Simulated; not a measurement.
input.yaml

```yaml
crystal:
  lattice:
    - [-1.7895377336, 1.7895377336, 1.7895377336]
    - [1.7895377336, -1.7895377336, 1.7895377336]
    - [1.7895377336, 1.7895377336, -1.7895377336]
  atoms:
    - { symbol: Zr, position: [0.0, 0.0, 0.0] }
hamiltonian:
  xc: pbe
  pseudopotentials:
    kind: paw_fr
    paw:
      Zr: "pseudopotentials/Zr.paw"
basis:
  ecutwfc: 420
  fft_grid_basis: typed
kpoints:
  mp_grid: { grid: [12, 12, 12], shift: [0, 0, 0] }
magnetization:
  noncollinear: true
  spin_orbit: true
scf:
  occupations: { method: fermi_dirac, width: 0.1 }
```

and its output:

```
Engine: dft, x86_64-unknown-linux-gnu
Pseudopotentials: kind: paw_fr
Pseudopotential: Zr, paw_fr, valence charge 12, recommended cutoff 420 eV (normal) 
Functional definition: PBE
  parameter kappa = 0.804
  parameter beta = 0.06672455060314922
  exchange = pbe_x(kappa = kappa, mu = beta*pi^2/3)
  correlation = pbe_c(beta = beta)
non-collinear run that drives no moment, with spin-orbit: no starting moment large enough to seed its density (crystal.atoms[].spin), no starting occupations that ask for one, no magnetisation constraint and no magnetic field, so the semilocal B_xc is pinned to zero
Crystal: 1 atoms, lattice volume = 22.924 Å³
Basis set: ecut = 420 eV, 429 PW (Γ)
Bands: 20, of which v1, the nominal top of the filled ones, is band 12 counted from 1 (11 counted from 0)
Symmetry: 48 space group operations + 48 with time reversal
Magnetic group: BNS 229.141 (UNI 1643), of the structure as read, at distance tolerance 2.8e-5 Å
k-points: 72 of 1728
Projection manifold: j_resolved (fully-relativistic pseudo-atomic orbitals)
Non-local potential: Zr, projectors of the file, l = 0: 3, l = 1: 4, l = 2: 4, l = 3: 4
PAW form: soft (Blöchl's): semilocal exchange-correlation on the pseudo side does not see the compensation charge
PAW one-centre angular grid: Zr, 590 points (default); XC on 64 Gauss nodes
Initial density: superposition of atomic densities (chi_scale 0.1, normalization cell)
Initial wavefunctions: pseudopotential atomic-orbital guess
Functional: x = pbe(κ = 0.804, μ = 0.2195149727645171), c = pbe(β = 0.06672455060314922)
SCF iter   1: F=—  HF=-4184.706574 eV  |F-HF|=—  |Δ(HF+E_count)|=         —  Δρ=2.34e-2  dr2=1.76e-1  dr2_m=0.00e0 (ungated)  ethr=3.10e-3  |M|=0.00e0 ∫|m|=0.00e0 μB  |m|>n=0.0e0 m-floor=0.0e0 τ_xc=0.0e0  β_m=0.30  ⟨swp⟩=7.1  Hψ=3818  notcnv=0  defer=14
SCF iter   2: F=—  HF=-4184.651118 eV  |F-HF|=—  |Δ(HF+E_count)|=   5.55e-2  Δρ=1.24e-2  dr2=4.67e-2  dr2_m=0.00e0 (ungated)  ethr=1.46e-3  |M|=0.00e0 ∫|m|=0.00e0 μB  |m|>n=0.0e0 m-floor=0.0e0 τ_xc=0.0e0  β_m=0.46  ⟨swp⟩=2.0  Hψ=1204  notcnv=0  defer=102
SCF iter   3: F=—  HF=-4184.635978 eV  |F-HF|=—  |Δ(HF+E_count)|=   1.51e-2  Δρ=3.07e-3  dr2=9.12e-4  dr2_m=0.00e0 (ungated)  ethr=3.89e-4  |M|=0.00e0 ∫|m|=0.00e0 μB  |m|>n=0.0e0 m-floor=0.0e0 τ_xc=0.0e0  β_m=0.69  ⟨swp⟩=2.2  Hψ=1252  notcnv=0  defer=104
SCF iter   4: F=—  HF=-4184.636059 eV  |F-HF|=—  |Δ(HF+E_count)|=   8.06e-5  Δρ=8.43e-4  dr2=2.30e-4  dr2_m=0.00e0 (ungated)  ethr=7.60e-6  |M|=0.00e0 ∫|m|=0.00e0 μB  |m|>n=0.0e0 m-floor=0.0e0 τ_xc=0.0e0  β_m=0.68  ⟨swp⟩=2.0  Hψ=1106  notcnv=0  defer=104
SCF iter   5: F=—  HF=-4184.635969 eV  |F-HF|=—  |Δ(HF+E_count)|=   9.01e-5  Δρ=8.14e-5  dr2=1.78e-6  dr2_m=0.00e0 (ungated)  ethr=1.91e-6  |M|=0.00e0 ∫|m|=0.00e0 μB  |m|>n=0.0e0 m-floor=0.0e0 τ_xc=0.0e0  β_m=0.84  ⟨swp⟩=2.7  Hψ=1106  notcnv=0  defer=104
SCF iter   6: F=—  HF=-4184.635969 eV  |F-HF|=—  |Δ(HF+E_count)|=   3.53e-8  Δρ=8.07e-6  dr2=1.95e-8  dr2_m=0.00e0 (ungated)  ethr=8.33e-10  |M|=0.00e0 ∫|m|=0.00e0 μB  |m|>n=0.0e0 m-floor=0.0e0 τ_xc=0.0e0  β_m=0.85  ⟨swp⟩=1.1  Hψ=2196  notcnv=0
SCF iter   7: F=-4184.635969 eV  HF=-4184.635969 eV  |F-HF|=4.00e-11  |Δ(HF+E_count)|=   7.00e-9  Δρ=4.77e-7  dr2=5.81e-11  dr2_m=0.00e0 (ungated)  ethr=1.63e-10  |M|=0.00e0 ∫|m|=0.00e0 μB  |m|>n=0.0e0 m-floor=0.0e0 τ_xc=0.0e0  ⟨swp⟩=1.0  Hψ=2131  notcnv=0
SCF 1 converged in 7 iterations: F = -4184.635969 eV  dr2 = 5.81e-11
SCF converged after 7 iterations
Magnetization: |M| = 0.0000 μB,  M = (+0.0000, +0.0000, +0.0000) μB
Absolute magnetization: 0.0000 μB (∫|m|)
  site 0: m = (+0.0000, +0.0000, +0.0000) μB, |m| = 0.0000 μB  (R = 1.28 Å)
Free energy (F): -4184.635969 eV
Harris-Foulkes:  -4184.635969 eV  (|F-HF|=4.00e-11)
Internal energy: -4184.574831 eV  (E = F + TS)
E sigma→0 (E₀):  -4184.605400 eV
Entropy (-TS):   -0.061138 eV (-61.138 meV/atom)
Fermi energy:    13.951843 eV
--- Per-component energies (eV) ---
  E_band       = -93.174672
  E_kinetic    = 333.104728
  E_local      = -620.086761  (includes V_loc(G=0)·N_el)
  E_nonlocal   = 80.975722
  E_hartree    = 192.197373
  E_xc         = -161.476984
  E_vxc        = -190.714937  (∫ρ·V_xc dr)
  E_paw        = -2955.088099  (= ΣΔE_a)
  E_vpaw       = -80.848390  (= ΣTr[D̂ρ^β])
  E_aug_tail   = 0.000025  (compensation charges beyond the density's cutoff)
  E_ewald      = -1054.200835
  E_smearing   = -0.061138  (= −TS)
  E_closure    = 0.000000  (closes the sum)
  Σ components = -4184.635969   (vs F -4184.635969, Δ=0.00e0)
```

Command:

```sh
dft run input.yaml --threads 1 --pin off --max-ram 3584MiB --backend cpu --events-out ev --progress --plain --runs-dir out
```

On 1 thread of Intel(R) Xeon(R) Platinum 8259CL CPU @ 2.50GHz (Skylake/Cascade Lake) (shared host) this took about 7 s of wall time and 6.9 s of CPU time.
